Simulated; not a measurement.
# ZrAs (P1): convergence with k mesh

Aim: find how far k mesh must go before the results for ZrAs settle, at r2SCAN. This setting moves, with any that are tied to it; all else stays.

Program: an electronic-structure code. These are calculated values, not measurements. Logs are shortened: lines on timing, memory, paths and dates and some standing lists are left out, and cuts for length are marked.

### Step 1. The cell of the first run

The typed cell holds 2 atoms: a = 2.949 Å, b = 2.949 Å, c = 5.810 Å, α = 90.00°, β = 90.00°, γ = 120.00°.

The cell was built by a generator and needn't be a form met in nature.

The cell isn't the ideal one: atoms moved at random, drawn with an rms of 0.05 Å.

### Step 2. With k mesh 3 × 3 × 2

input.yaml

```yaml
crystal:
  lattice:
    - [2.9485508, 0.0, 0.0]
    - [-1.4742754, 2.5535199, 0.0]
    - [0.0, 0.0, 5.81008227]
  atoms:
    - { symbol: Zr, position: [-0.002342, 0.008583, 0.386386] }
    - { symbol: As, position: [-0.003396, -0.009064, 0.974097] }
hamiltonian:
  xc: r2scan
  pseudopotentials: { kind: paw, level: accurate }
kpoints:
  mp_grid: { grid: [3, 3, 2] }
scf:
  occupations: { method: fermi_dirac, width: 0.05 }
output:
  forces: true
  stress: true
  eigenvalues: true
```

Potentials or basis: built-in PAW earlier set.

Run with:

```console
$ dft run input.yaml --threads 2 --pin off --max-ram 5632MiB --backend cpu --events-out ev --progress --plain --runs-dir out
```

Output:

```text
Warning: RAYON_NUM_THREADS=2 ignored (pool sized by the plan → 2); use --threads N
Zr: no accurate dataset and no `high` cutoffs over those recommended for this run, though `hamiltonian.pseudopotentials.level` is `accurate`: for each of these the run reads a file's first dataset; to run at a higher cutoff, type a higher `basis.ecutwfc`
Engine: dft, aarch64-unknown-linux-gnu
Pseudopotentials: kind: paw, level: accurate
Pseudopotential: Zr, paw, valence charge 12, recommended cutoff 600 eV (meta_gga), Zr.paw
Pseudopotential: As, paw, valence charge 15, recommended cutoff 580 eV (normal), As.paw#accurate
Functional definition: r2SCAN
  parameter k0 = 0.174
  parameter k1 = 0.065
  parameter a1 = 4.9479
  exchange = r2scan_x(k0 = k0, k1 = k1, a1 = a1)
  correlation = r2scan_c
Crystal: 2 atoms, lattice volume = 43.745 Å³
Basis set: ecut = 600 eV, 1469 PW (Γ), exchange–correlation on 96×96×192 points (64 copies of the dense FFT grid, shifted against one another)
Bands: 18, of which v1, the nominal top of the filled ones, is band 14 counted from 1 (13 counted from 0)
Symmetry: 1 space group operations
Space group: P1 (ITA 1), of the structure as read, at distance tolerance 3.5e-5 Å
k-points: 10 of 18 (time reversal used)
Non-local potential: Zr, projectors of the file, l = 0: 3, l = 1: 3, l = 2: 3, l = 3: 2
Non-local potential: As, projectors of the file, l = 0: 3, l = 1: 3, l = 2: 3, l = 3: 2, l = 4: 1
PAW form: soft (Blöchl's): semilocal exchange-correlation on the pseudo side does not see the compensation charge
PAW frozen core: Zr, regenerated for the run's functional (the file was generated under x = pbe(κ = 0.804, μ = 0.2195149727645171), c = pbe(β = 0.06672455060314922))
PAW frozen core: As, regenerated for the run's functional (the file was generated under x = pbe(κ = 0.804, μ = 0.2195149727645171), c = pbe(β = 0.06672455060314922))
PAW one-centre angular grid: Zr, 590 points (default); XC on 215 of its mesh's 399 points in the sphere
PAW one-centre angular grid: As, 590 points (default); XC on 173 of its mesh's 1503 points in the sphere
Initial density: superposition of atomic densities (chi_scale 0.1, normalization cell, long waves kept (reshape's long-wave potential 0.07 eV rms))
Initial wavefunctions: pseudopotential atomic-orbital guess
Functional: x = r2scan, c = r2scan; τ floored in thin density (d = 2e-4 eV/Å³)
SCF iter   1: F=—  HF=-9065.234450 eV  |F-HF|=—  |Δ(HF+E_count)|=         —  Δρ=1.36e-1  dr2=5.09e1  dr2_τ=5.86e-1  ethr=3.10e-3  ⟨swp⟩=5.5  Hψ=774  notcnv=0
preconditioner: auto → none  [insulator: Δε(μ)=0.464 eV  Ē_g=6.415 eV  σ=0.050 eV  W_gap=0.50  n_scr=10 (ndim 8)  ℏωp=16.8 eV  f_vac=0.000  D(μ)=3.40/eV (n_scr^D=36)  ε∞_Penn≈7.9]
SCF iter   2: F=—  HF=-9092.439877 eV  |F-HF|=—  |Δ(HF+E_count)|=    2.72e1  Δρ=2.35e-1  dr2=1.46e2  dr2_τ=3.50e0  ethr=3.10e-3  ⟨swp⟩=6.0  Hψ=695  notcnv=0  recentre
SCF iter   3: F=—  HF=-9059.646807 eV  |F-HF|=—  |Δ(HF+E_count)|=    3.28e1  Δρ=4.75e-2  dr2=3.27e0  dr2_τ=8.83e-2  ethr=3.10e-3  ⟨swp⟩=4.4  Hψ=594  notcnv=0
SCF iter   4: F=—  HF=-9059.204341 eV  |F-HF|=—  |Δ(HF+E_count)|=   4.42e-1  Δρ=2.84e-2  dr2=1.05e0  dr2_τ=1.01e-2  ethr=3.10e-3  ⟨swp⟩=2.6  Hψ=305  notcnv=0  defer=2
SCF iter   5: F=—  HF=-9059.522622 eV  |F-HF|=—  |Δ(HF+E_count)|=   3.18e-1  Δρ=4.19e-2  dr2=3.43e0  dr2_τ=6.19e-2  ethr=3.10e-3  ⟨swp⟩=3.4  Hψ=382  notcnv=0  recentre
SCF iter   6: F=—  HF=-9059.080880 eV  |F-HF|=—  |Δ(HF+E_count)|=   4.42e-1  Δρ=7.51e-3  dr2=2.93e-2  dr2_τ=1.63e-3  ethr=3.10e-3  ⟨swp⟩=2.6  Hψ=304  notcnv=0
SCF iter   7: F=—  HF=-9059.081232 eV  |F-HF|=—  |Δ(HF+E_count)|=   3.52e-4  Δρ=2.91e-3  dr2=9.23e-3  dr2_τ=4.56e-4  ethr=1.08e-4  ⟨swp⟩=2.1  Hψ=321  notcnv=0
SCF iter   8: F=—  HF=-9059.082172 eV  |F-HF|=—  |Δ(HF+E_count)|=   9.40e-4  Δρ=2.84e-3  dr2=1.30e-2  dr2_τ=2.32e-4  ethr=3.42e-5  ⟨swp⟩=1.5  Hψ=190  notcnv=0
SCF iter   9: F=—  HF=-9059.080969 eV  |F-HF|=—  |Δ(HF+E_count)|=   1.20e-3  Δρ=1.83e-3  dr2=5.61e-3  dr2_τ=9.98e-5  ethr=3.42e-5  ⟨swp⟩=1.2  Hψ=182  notcnv=0
SCF iter  10: F=—  HF=-9059.079893 eV  |F-HF|=—  |Δ(HF+E_count)|=   1.08e-3  Δρ=3.37e-4  dr2=1.16e-4  dr2_τ=6.75e-7  ethr=2.08e-5  ⟨swp⟩=1.9  Hψ=196  notcnv=0
SCF iter  11: F=—  HF=-9059.079869 eV  |F-HF|=—  |Δ(HF+E_count)|=   2.42e-5  Δρ=7.84e-5  dr2=1.12e-5  dr2_τ=1.84e-7  ethr=4.29e-7  ⟨swp⟩=2.0  Hψ=208  notcnv=0
SCF iter  12: F=—  HF=-9059.079887 eV  |F-HF|=—  |Δ(HF+E_count)|=   1.81e-5  Δρ=4.08e-5  dr2=2.27e-6  dr2_τ=2.65e-8  ethr=4.16e-8  ⟨swp⟩=1.9  Hψ=212  notcnv=0
SCF iter  13: F=-9059.079887 eV  HF=-9059.079887 eV  |F-HF|=4.84e-8  |Δ(HF+E_count)|=   4.75e-7  Δρ=7.32e-6  dr2=6.42e-8  dr2_τ=6.20e-10  ethr=3.70e-10  ⟨swp⟩=5.9  Hψ=805  notcnv=0
SCF 1 converged in 13 iterations: F = -9059.079887 eV  dr2 = 6.42e-8
SCF converged after 13 iterations
Free energy (F): -9059.079887 eV
Harris-Foulkes:  -9059.079887 eV  (|F-HF|=4.84e-8)
Internal energy: -9059.051061 eV  (E = F + TS)
E sigma→0 (E₀):  -9059.065474 eV
Entropy (-TS):   -0.028825 eV (-14.413 meV/atom)
Fermi energy:    12.631793 eV
--- Per-component energies (eV) ---
  E_band       = -342.458734
  E_kinetic    = 559.382052
  E_local      = -4193.519461  (includes V_loc(G=0)·N_el)
  E_nonlocal   = 989.706584
  E_hartree    = 1423.561745
  E_xc         = -481.376654
  E_vxc        = -353.423560  (∫ρ·V_xc dr)
  E_paw        = -4770.868297  (= ΣΔE_a, less E_core_relax)
  E_vpaw       = -212.747257  (= ΣTr[D̂ρ^β], less what the cores' own moments, if any, meet on the grid)
  E_core_relax = -0.001398  (the energy of the cores' relaxation)
  E_aug_tail   = -0.000090  (compensation charges beyond the density's cutoff)
  E_vtau       = 21.018503  (kinetic-family band-sum trace: ∫τ·v_τ [+ j·A + Jᵃ·Aᵃ] dr)
  E_ewald      = -2584.315257
  E_core_change = -1.620286  (= ΣΔE_core)
  E_smearing   = -0.028825  (= −TS)
  E_closure    = 0.000000  (closes the sum)
  Σ components = -9059.079887   (vs F -9059.079887, Δ=0.00e0)
--- Forces (eV/Å), atoms counted from 1 ---
  atom   1  Zr    -0.07245953     0.14252817     4.01437727
  atom   2  As     0.07245247    -0.14251431    -4.01420761
  max |Σ_I F_I| component: 1.70e-4 eV/Å
--- Stress (GPa, compression-positive) ---
        6.428903      -0.058975      -0.846337
       -0.058975       6.515004       1.664764
       -0.846336       1.664763      18.116900
  P = ⅓ Tr σ = 10.3536 GPa (103.536 kbar)
--- Band table (eV; the first three rows and the last of 10) ---
  k-point 0: bands = ["-38.2074", "-24.4463", "-24.4463", "-24.2472", "-24.2467", "-24.2438", "-15.8033", "-14.7290", "-14.7271", "-1.7944", "7.9861", "8.4045", "12.9822", "13.5423", "13.5461", "16.0840", "16.0871", "18.8508"]
  k-point 1: bands = ["-38.2073", "-24.4463", "-24.4463", "-24.2475", "-24.2467", "-24.2447", "-15.8055", "-14.7289", "-14.7270", "-1.6273", "6.4729", "8.9331", "13.5455", "13.5493", "15.2029", "15.8874", "15.8945", "19.2767"]
  k-point 2: bands = ["-38.0073", "-24.4502", "-24.4135", "-24.2620", "-24.2504", "-24.2249", "-15.9676", "-15.5941", "-15.0049", "0.5262", "8.8022", "9.7854", "9.8350", "12.6393", "14.2890", "14.4073", "15.3904", "16.7726"]
  k-point 9: bands = ["-38.0072", "-24.4502", "-24.4135", "-24.2620", "-24.2505", "-24.2260", "-15.9671", "-15.5944", "-15.0049", "0.6683", "8.5990", "8.8268", "10.0418", "12.8062", "13.8838", "14.1453", "17.0716", "17.5724"]
```

It took 3.8 s on 2 threads of Arm Neoverse V2, shared host; peak memory 0.4 GiB.

Results:

- Free energy: -9059.0799 eV
- Pressure: 10.4 GPa
- Largest force: 4.018 eV/Å
- Band gap on the k mesh: none (metal or under the smearing width)

### Step 3. With k mesh 4 × 4 × 2

input.yaml: that of step 2 with these lines changed.

```diff
@@ -12,3 +12,3 @@
 kpoints:
-  mp_grid: { grid: [3, 3, 2] }
+  mp_grid: { grid: [4, 4, 2] }
 scf:
```

Potentials or basis: built-in PAW earlier set.

Run with:

```console
$ dft run input.yaml --threads 2 --pin off --max-ram 5632MiB --backend cpu --events-out ev --progress --plain --runs-dir out
```

Run time: 4.6 s. Hardware: 2 threads of Arm Neoverse V2, shared host; peak memory 0.41 GiB.

Results:

```
Free energy            : -9058.6607 eV
Pressure               : 9.4 GPa
Largest force          : 3.046 eV/Å
Band gap on the k mesh : none (metal or under the smearing width)
```

### Step 4. With k mesh 5 × 5 × 2

input.yaml: that of step 3 with these lines changed.

```diff
@@ -12,3 +12,3 @@
 kpoints:
-  mp_grid: { grid: [4, 4, 2] }
+  mp_grid: { grid: [5, 5, 2] }
 scf:
```

Run with:

```console
$ dft run input.yaml --threads 2 --pin off --max-ram 5632MiB --backend cpu --events-out ev --progress --plain --runs-dir out
```

Run time: 4.7 s. Hardware: 2 threads of Arm Neoverse V2, shared host; peak memory 0.41 GiB.

Results:

```yaml
Free_energy: -9058.5136 eV
Pressure: 15.4 GPa
Largest_force: 3.364 eV/Å
Band_gap_on_the_k_mesh: none (metal or under the smearing width)
```

### Step 5. With k mesh 6 × 6 × 3

input.yaml: that of step 4 with these lines changed.

```diff
@@ -12,3 +12,3 @@
 kpoints:
-  mp_grid: { grid: [5, 5, 2] }
+  mp_grid: { grid: [6, 6, 3] }
 scf:
```

Run with:

```console
$ dft run input.yaml --threads 2 --pin off --max-ram 5632MiB --backend cpu --events-out ev --progress --plain --runs-dir out
```

It took 9.2 s on 2 threads of Arm Neoverse V2, shared host; peak memory 0.43 GiB.

Results:

```yaml
Free_energy: -9058.6554 eV
Pressure: 12.3 GPa
Largest_force: 3.387 eV/Å
Band_gap_on_the_k_mesh: none (metal or under the smearing width)
```

### Step 6. With k mesh 8 × 8 × 4

input.yaml: that of step 5 with these lines changed.

```diff
@@ -12,3 +12,3 @@
 kpoints:
-  mp_grid: { grid: [6, 6, 3] }
+  mp_grid: { grid: [8, 8, 4] }
 scf:
```

Potentials or basis: built-in PAW earlier set.

Run with:

```console
$ dft run input.yaml --threads 2 --pin off --max-ram 5632MiB --backend cpu --events-out ev --progress --plain --runs-dir out
```

Wall time 15 s (2 threads of Arm Neoverse V2, shared host); peak memory 0.5 GiB.

It converged, with:

| Item | Value |
| --- | --- |
| Free energy | -9058.5639 eV |
| Pressure | 11.6 GPa |
| Largest force | 3.809 eV/Å |
| Band gap on the k mesh | none (metal or under the smearing width) |

### Step 7. With k mesh 9 × 9 × 4

input.yaml: that of step 6 with these lines changed.

```diff
@@ -12,3 +12,3 @@
 kpoints:
-  mp_grid: { grid: [8, 8, 4] }
+  mp_grid: { grid: [9, 9, 4] }
 scf:
```

Run with:

```console
$ dft run input.yaml --threads 2 --pin off --max-ram 5632MiB --backend cpu --events-out ev --progress --plain --runs-dir out
```

Run time: 19 s. Hardware: 2 threads of Arm Neoverse V2, shared host; peak memory 0.53 GiB.

Results (log left out):

```yaml
Free_energy: -9058.5854 eV
Pressure: 12.7 GPa
Largest_force: 3.974 eV/Å
Band_gap_on_the_k_mesh: none (metal or under the smearing width)
```

### Step 8. With k mesh 12 × 12 × 5

input.yaml: that of step 7 with these lines changed.

```diff
@@ -12,3 +12,3 @@
 kpoints:
-  mp_grid: { grid: [9, 9, 4] }
+  mp_grid: { grid: [12, 12, 5] }
 scf:
```

Run with:

```console
$ dft run input.yaml --threads 2 --pin off --max-ram 5632MiB --backend cpu --events-out ev --progress --plain --runs-dir out
```

Run time: 40 s. Hardware: 2 threads of Arm Neoverse V2, shared host; peak memory 0.75 GiB.

It converged, with:

```
Free energy            : -9058.6409 eV
Pressure               : 11.8 GPa
Largest force          : 3.637 eV/Å
Band gap on the k mesh : none (metal or under the smearing width)
```

### Step 9. With k mesh 14 × 14 × 7

input.yaml: that of step 8 with these lines changed.

```diff
@@ -12,3 +12,3 @@
 kpoints:
-  mp_grid: { grid: [12, 12, 5] }
+  mp_grid: { grid: [14, 14, 7] }
 scf:
```

Potentials or basis: built-in PAW earlier set.

Run with:

```console
$ dft run input.yaml --threads 2 --pin off --max-ram 5632MiB --backend cpu --events-out ev --progress --plain --runs-dir out
```

Wall time 73 s (2 threads of Arm Neoverse V2, shared host); peak memory 1.1 GiB.

The run converged. Its results:

```yaml
Free_energy: -9058.6235 eV
Pressure: 12.4 GPa
Largest_force: 3.716 eV/Å
Band_gap_on_the_k_mesh: none (metal or under the smearing width)
```

### Step 10. With k mesh 17 × 17 × 8

input.yaml: that of step 9 with these lines changed.

```diff
@@ -12,3 +12,3 @@
 kpoints:
-  mp_grid: { grid: [14, 14, 7] }
+  mp_grid: { grid: [17, 17, 8] }
 scf:
```

Run with:

```console
$ dft run input.yaml --threads 2 --pin off --max-ram 5632MiB --backend cpu --events-out ev --progress --plain --runs-dir out
```

Run time: 2 min. Hardware: 2 threads of Arm Neoverse V2, shared host; peak memory 1.6 GiB.

It converged, with:

| Property | Result |
| --- | --- |
| Free energy | -9058.6306 eV |
| Pressure | 12.1 GPa |
| Largest force | 3.769 eV/Å |
| Band gap on the k mesh | none (metal or under the smearing width) |

### Step 11. The series at a glance

```csv
k mesh,"energy less the tightest run, at zero smearing (meV/atom)",pressure (GPa),largest force (eV/Å),SCF cycles,CPU time (s),peak memory (GiB)
3 × 3 × 2,-222.44,10.35,4.018,13,7.1,0.4
4 × 4 × 2,-16.18,9.39,3.046,12,8.8,0.41
5 × 5 × 2,60.72,15.37,3.364,10,9.1,0.41
6 × 6 × 3,-11.62,12.28,3.387,11,18,0.43
8 × 8 × 4,34.82,11.60,3.809,10,30,0.5
9 × 9 × 4,26.55,12.70,3.974,10,37,0.53
12 × 12 × 5,-4.85,11.80,3.637,10,79,0.75
14 × 14 × 7,3.84,12.44,3.716,10,150,1.1
17 × 17 × 8,0.00,12.14,3.769,10,240,1.6
```

Not settled before the last step: the energy (to 1 meV/atom), the pressure (to 0.1 GPa), the largest force (to 0.005 eV/Å). Meshes of other sizes hit other points, so gaps and Fermi surfaces needn't settle smoothly. The tightest run that finished is the yardstick and may itself not be fully converged.

Caveats: the PAW data sets come from PBE, with cores solved anew for the run's functional, which leaves a small shift of forces and pressure.
